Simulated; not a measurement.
## Zn started in the widest void in rocksalt YN, 65 atoms, charge +1

All numbers come from an electronic-structure code (PAW, plane waves, no spin–orbit coupling) at the single k point (¼, ¼, ¼) without its symmetry partners. The atoms were relaxed with PBEsol in a fixed cell; other functionals are single points on those atoms unless said otherwise. The valence top and gap of the host come from its small cell on a dense mesh, with the band extrema sought between the mesh points, lined up by the mean potential, PBEsol gap 0.07 eV, r²SCAN gap 0.54 eV. The charge correction uses an assumed dielectric constant of 20.

Relaxed structure:

```
N Y Zn
1.0
     9.71290    0.00000    0.00000
     0.00000    9.71290    0.00000
     0.00000    0.00000    9.71290
N Y Zn
32 32 1
Direct
  0.25021 0.00056 0.00024
  0.24787 0.99592 0.50163
  0.24774 0.50198 0.99555
  0.25325 0.49629 0.49605
  0.75046 0.99938 0.99904
  0.74902 0.00066 0.49970
  0.74900 0.49999 0.00040
  0.75382 0.50187 0.50154
  0.00034 0.25028 0.00004
  0.99578 0.24773 0.50153
  0.99921 0.75068 0.99881
  0.00066 0.74912 0.49941
  0.50182 0.24829 0.99565
  0.49627 0.25387 0.49592
  0.49985 0.74951 0.00055
  0.50197 0.75420 0.50183
  0.00053 0.00041 0.25001
  0.99921 0.99908 0.75031
  0.99562 0.50194 0.24753
  0.00065 0.49970 0.74885
  0.50215 0.99605 0.24792
  0.49981 0.00088 0.74918
  0.49581 0.49646 0.25327
  0.50207 0.50216 0.75383
  0.25351 0.25350 0.25341
  0.24811 0.24782 0.75368
  0.24807 0.75395 0.24745
  0.25031 0.74907 0.74882
  0.75393 0.24778 0.24748
  0.74923 0.25001 0.74877
  0.74924 0.74901 0.24977
  0.75080 0.75048 0.75033
  0.99973 0.99996 0.99953
  0.99576 0.99599 0.50094
  0.99576 0.50129 0.99552
  0.00049 0.49952 0.49917
  0.50108 0.99592 0.99559
  0.49934 0.00058 0.49900
  0.49933 0.49941 0.00034
  0.51969 0.51962 0.51933
  0.25026 0.25047 0.00044
  0.22963 0.22980 0.51967
  0.24854 0.75396 0.99562
  0.25017 0.74908 0.49913
  0.75365 0.24870 0.99566
  0.74889 0.25038 0.49917
  0.74963 0.74988 0.99956
  0.75357 0.75377 0.50076
  0.25013 0.00085 0.25008
  0.24860 0.99606 0.75358
  0.22959 0.52011 0.22944
  0.25016 0.49948 0.74868
  0.75361 0.99600 0.24834
  0.74965 0.99992 0.74947
  0.74904 0.49951 0.24997
  0.75352 0.50128 0.75348
  0.00053 0.25043 0.25010
  0.99573 0.24878 0.75354
  0.99572 0.75394 0.24837
  0.99966 0.74998 0.74956
  0.51979 0.22989 0.22962
  0.49918 0.25034 0.74878
  0.49912 0.74903 0.24993
  0.50093 0.75366 0.75329
  0.37448 0.37500 0.37453
```

Chemical potentials μ are those of reference phases of the elements at zero temperature by the same functional (the usual solids, diamond for C, grey Sn, and the molecules H2, N2, O2, F2, Cl2, Br2 and S8).

| functional | E(defect) − E(host) − Σ nμ + q·E_VBM (eV) | monopole (eV) | alignment (eV) | formation energy at E_F = VBM (eV) | moment (μB) | wall time, shared host |
| --- | --- | --- | --- | --- | --- | --- |
| PBEsol | 3.87 | 0.11 | 0.18 | 4.16 | 0.9 | 6.2 s on NVIDIA GB200 (relaxation) |

**Question.** Estimate the formation energy and moment that r²SCAN gives on these atoms.

**Answer.** 4.65 eV at E_F = VBM (4.36 eV before the monopole term 0.11 eV and the alignment 0.18 eV), moment 1.0 μB.

**Question.** How does the monopole term follow by hand for this cubic cell?

**Answer.** q²·α·e²/(4πε₀)/(2εL) with the Madelung constant α = 2.837 and e²/4πε₀ = 14.40 eV·Å: 1 × 2.837 × 14.40 / (2 × 20 × 9.713) = 0.11 eV.

The charge may sit partly in a band of the host, at the cell's one k point and not at the band edge; then the formation energy is too high and the charge correction doesn't apply as it stands.

All elements are taken at their own reference at once; growth conditions shift these energies, within the limits that competing phases set.

One k point and a cell of this size can leave errors of several tenths of an eV in such numbers.
